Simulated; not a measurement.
The calculation used DFT PBE, scalar-relativistic, plane waves, PAW. All cells share a 420 eV cutoff and Γ-centred k meshes spaced at most about 0.3 Å⁻¹ (about 0.25 or finer for metals, 2π included). No spin polarisation.

Each guess is relaxed in cell and atoms at zero pressure, on a coarse mesh first where it starts far from rest and then on a converged one. The steps can't lower the symmetry of the start, but it can rise. Energies are static (0 K, no zero-point motion).

Two unrelaxed guesses for GaAs₅:

A.

```
Ga As
1.0
     5.12646    0.00000    0.00000
     0.00000    5.12646    0.00000
     0.00000    0.00000    5.78551
Ga As
1 5
Direct
  0.00000 0.00000 0.00000
  0.24493 0.24493 0.00000
  0.75507 0.75507 0.00000
  0.24493 0.75507 0.00000
  0.75507 0.24493 0.00000
  0.00000 0.00000 0.50000
```

B.

```
Ga As
1.0
     5.76872    0.00000    0.00000
    -2.88436    4.99586    0.00000
     0.00000    0.00000    4.74634
Ga As
1 5
Direct
  0.00000 0.00000 0.00000
  0.33333 0.66667 0.00000
  0.66667 0.33333 0.00000
  0.50000 0.00000 0.50000
  0.50000 0.50000 0.50000
  0.00000 0.50000 0.50000
```

Problem. Which guess leads to the lower structure, and by how much?

Solution. B ends lower, by 142 meV/atom. A: P4/mmm at 25.3 Å³/atom → P4/mmm at 32.0 Å³/atom; B: P6/mmm at 22.8 Å³/atom → P6/mmm (CaCu5 type) at 21.6 Å³/atom. Counting As atoms around Ga (those within 1.25 times the shortest such distance or 1.15 times the sum of covalent radii; a plus sign parts nearer from farther groups; the shortest distance is added where it is long for a bond), the end of A has Ga 2+4 and the end of B has Ga 6+12 from 3.1 Å. The end of A holds As–As units of three or more atoms (shortest 2.42 Å); in the end of B the shortest As–As distance is 2.72 Å, near bonding range too. End of A. Conventional cell: a = 6.245 Å, c = 4.918 Å. Ga is surrounded by 2 As at 2.46 Å and 4 As at 2.71 Å; around As on a site of symmetry m2m lie 2 As at 2.42 Å and 1 Ga at 2.71 Å; around As on a site of symmetry 4/mmm lie 2 Ga at 2.46 Å. End of B. Conventional cell: a = 5.442 Å, c = 5.061 Å. Ga has 6 As at 3.14 Å and 12 As at 3.72 Å; around As on a site of symmetry -6m2 lie 9 As at 2.98–3.14 Å and 3 Ga at 3.14 Å; As on a site of symmetry mmm is surrounded by 4 As at 2.72 Å and 4 As at 2.98 Å.

Ends held by symmetry can be saddle points. Neither end is the lowest form computed: that has space group P6/mmm (No. 191) and lies 145 meV/atom below the better end. Even the lowest of the cells shown lies +0.44 eV/atom against the elements. Some candidate types were left out of the draw beforehand, so a known form may be missing.
